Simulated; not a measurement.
CaF₂ (fluorite), relaxed with r2SCAN. The symmetry is Fm-3m (No. 225, cubic); a = 5.439 Å in the conventional setting, 13.41 Å³ an atom. Around Ca lie 8 F at 2.36 Å; around F lie 4 Ca at 2.36 Å.

The axes x, y and z are those of this cell:
```
CELL_PARAMETERS angstrom
0.00000 2.71959 2.71959
2.71959 0.00000 2.71959
2.71959 2.71959 0.00000
ATOMIC_POSITIONS crystal
Ca 0.00000 0.00000 0.00000
F 0.25000 0.25000 0.25000
F 0.75000 0.75000 0.75000
```

Unstrained: With PBE the valence top lies at X and the conduction bottom at Γ, 7.376 eV higher; the smallest vertical gap, at Γ, is 7.633 eV. r2SCAN gives an indirect gap of 8.032 eV, from X to Γ; the least direct gap is 8.293 eV at Γ. With HSE06 the valence top lies at X and the conduction bottom at Γ, 9.449 eV higher; the smallest vertical gap, at Γ, is 9.719 eV. Meshes: PBE 8×8×8, r2SCAN 8×8×8, HSE06 6×6×6. Strains are changes of length per length. After each strain the atoms were relaxed again with r2SCAN within the symmetry that the strain leaves, so tilts or polar shifts that break it weren't tested; points keep the names that they have in the unstrained zone. No spin polarisation and no zero-point or thermal motion.

Question: Estimate what biaxial +4.46 % in x and y, z held does to the gap.

Answer: PBE: the gap goes from 7.376 to 6.676 eV (-0.700 eV). r2SCAN: the gap goes from 8.032 to 7.330 eV (-0.702 eV). HSE06: the gap goes from 9.449 to 8.718 eV (-0.731 eV). The r2SCAN energy rises by 33.0 meV an atom.

Question: One strain changed the r2SCAN stress by xx -9.10, yy -9.10, zz -9.10 GPa (compression positive) and the gap by -0.793 eV (PBE), -0.790 eV (r2SCAN), -0.848 eV (HSE06). Which kind of strain was it, and roughly how large?

Answer: Isotropic +4.74 % on every length. The pattern of the stress gives the kind; the size needs the stiffness, so it is an estimate.

Question: One strain changed the r2SCAN stress by xx -0.85, yy -0.85, zz -3.10 GPa (compression positive) and the gap by -0.155 eV (PBE), -0.155 eV (r2SCAN), -0.161 eV (HSE06). Which kind of strain was it, and roughly how large?

Answer: Uniaxial +1.88 % along z, other directions held. The pattern of the stress gives the kind; the size needs the stiffness, so it is an estimate.

The meshes of the hybrids are coarse, so their gaps aren't converged to the digits shown.

Wall time of the runs with 3 atoms in the input: PBE single point (4 runs), 0.48 to 0.9 s each on 2 to 4 threads; r2SCAN single point (4 runs), 0.93 to 1.6 s each on 2 to 4 threads; HSE06 single point (4 runs), 13 to 18 s each on 2 to 4 threads, plus one NVIDIA H100 GPU for one of the runs. They ran on 2 to 4 threads of AMD EPYC 7R13 (Zen 3), where recorded, plus one NVIDIA H100 GPU for one of the runs. Launch command of the longest: `dft run input.yaml --threads 4 --pin off --max-ram 3686MiB --backend cpu --events-out ev --progress --plain --runs-dir out`. This isn't a like-for-like benchmark. Some hosts were shared, so the times are rough. The program was a development build.
